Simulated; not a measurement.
Put BiBr3 in P42_12 (No. 90): Bi on 2c; Br on 4e and 2c. Recipe of this trial structure of BiBr3: perovskite family, tilts a0a0c+, antipolar shifts (A site vacant; B site Bi; X site Br).

Theory: DFT PBE, scalar-relativistic, plane waves, PAW. Cutoff 420 eV, Γ-centred mesh, Gaussian smearing, no spin polarisation.

The zero of energy is the elements' standard structures at the same level; no fitted shifts are applied. The references include crystalline Br.

Task: Give the relaxed lattice parameters and positions.

Result:

Space group P42_12 (No. 90). a = 7.804 Å, b = 7.804 Å, c = 5.998 Å, α = 90.00°, β = 90.00°, γ = 90.00°
| atom | site | symmetry | x | y | z |
| --- | --- | --- | --- | --- | --- |
| Bi | 2c | 4.. | 0.5000 | 0.0000 | 0.0345 |
| Br | 4e | ..2 | 0.8273 | 0.8273 | 0.0000 |
| Br | 2c | 4.. | 0.5000 | 0.0000 | 0.4774 |

Bi has 1 Br at 2.66 Å, 4 Br at 2.90 Å and 1 Br at 3.34 Å; Br on a site of symmetry 2 has 2 Bi at 2.90 Å; around Br on a site of symmetry 4 lie 1 Bi at 2.66 Å and 1 Bi at 3.34 Å. Another local minimum with the same sites may exist.

Task: Where does its energy lie, and is it a metal?

Result: The formation energy is −0.665 eV/atom and the gap on the 4×4×6 mesh of the 8-atom cell is 1.51 eV. It lies below the elements, which doesn't yet make it stable against other compounds or structures.

The last run used Gaussian smearing of 0.02 eV. Spin–orbit coupling, which can matter for Bi, is left out. Kohn–Sham gaps at this level usually fall short of measured ones. The missing spin–orbit coupling can work the other way here. The reference form of Br is held partly by dispersion forces, which this level lacks. Symmetry constrained the relaxation, so the result can be a saddle point.

Wall-clock times with 8 atoms in the input, where recorded: PBE single point, 13 s; PBE cell relaxation, 5.2 min. They ran on one thread of Intel Xeon at 2.7 GHz. Launch command: `dft run input.yaml --threads 1 --pin off --max-ram 2560MiB --backend cpu --events-out ev --progress --plain --runs-dir out`. Each time covers all that its run computed. The hosts were shared, and the program was a development build.
